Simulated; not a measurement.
Method: DFT PBE, scalar-relativistic, plane waves, PAW. All cells share a 420 eV cutoff and Γ-centred k meshes spaced at most about 0.3 Å⁻¹ (about 0.25 or finer for metals, 2π included). No spin polarisation.

Each guess is relaxed in cell and atoms at zero pressure, on a coarse mesh first where it starts far from rest and then on a converged one. The steps can't lower the symmetry of the start, but it can rise. Energies are static (0 K, no zero-point motion).

Two unrelaxed guesses for Ga3As2N:

A.

```yaml
crystal:
  lattice:
    - [3.77008, 0.00000, 0.00000]
    - [-1.88504, 3.26498, 0.00000]
    - [0.00000, 0.00000, 9.23477]
  atoms:
    - { symbol: Ga, position: [0.00000, 0.00000, 0.50000] }
    - { symbol: Ga, position: [0.33333, 0.66667, 0.16667] }
    - { symbol: Ga, position: [0.66667, 0.33333, 0.83333] }
    - { symbol: As, position: [0.33333, 0.66667, 0.66667] }
    - { symbol: As, position: [0.66667, 0.33333, 0.33333] }
    - { symbol: N, position: [0.00000, 0.00000, 0.00000] }
```

B.

```yaml
crystal:
  lattice:
    - [-1.88504, 1.88504, 7.99754]
    - [1.88504, -1.88504, 7.99754]
    - [1.88504, 1.88504, -7.99754]
  atoms:
    - { symbol: Ga, position: [0.00000, 0.00000, 0.00000] }
    - { symbol: Ga, position: [0.66667, 0.66667, 0.00000] }
    - { symbol: Ga, position: [0.33333, 0.33333, 0.00000] }
    - { symbol: As, position: [0.83333, 0.83333, 0.00000] }
    - { symbol: As, position: [0.16667, 0.16667, 0.00000] }
    - { symbol: N, position: [0.50000, 0.50000, 0.00000] }
```

Question: Which guess leads to the lower structure, and by how much?

Answer: B ends lower, by 47 meV/atom. A: P-3m1 at 18.9 Å³/atom → P-3m1 at 16.2 Å³/atom; B: I4/mmm at 18.9 Å³/atom → I4/mmm at 17.7 Å³/atom. The shortest distance is 2.30 Å (Ga–N) in the end of A and 1.93 Å (Ga–N) in the end of B. End of A. Conventional cell: a = 3.437 Å, c = 9.490 Å. Around Ga on a site of symmetry -3m lie 6 As at 2.61 Å; As has 6 Ga at 2.61–2.74 Å; N has 6 Ga at 2.30 Å; 1 more site not described. End of B. Conventional cell: a = 3.595 Å, c = 16.430 Å. Ga on a site of symmetry 4/mmm has 4 N at 2.54 Å and 2 As at 2.61 Å; As has 5 Ga at 2.61–2.63 Å; N has 2 Ga at 1.93 Å and 4 Ga at 2.54 Å; 1 more site not described.

Ends held by symmetry can be saddle points. Even the lowest of the cells shown lies +0.16 eV/atom against the elements. Weakly bound directions are ill-defined at this level, which has no dispersion term (I4/mmm), and this can change margins and order among such cells. Some types were kept out of the candidates beforehand, so the set may lack a known form.
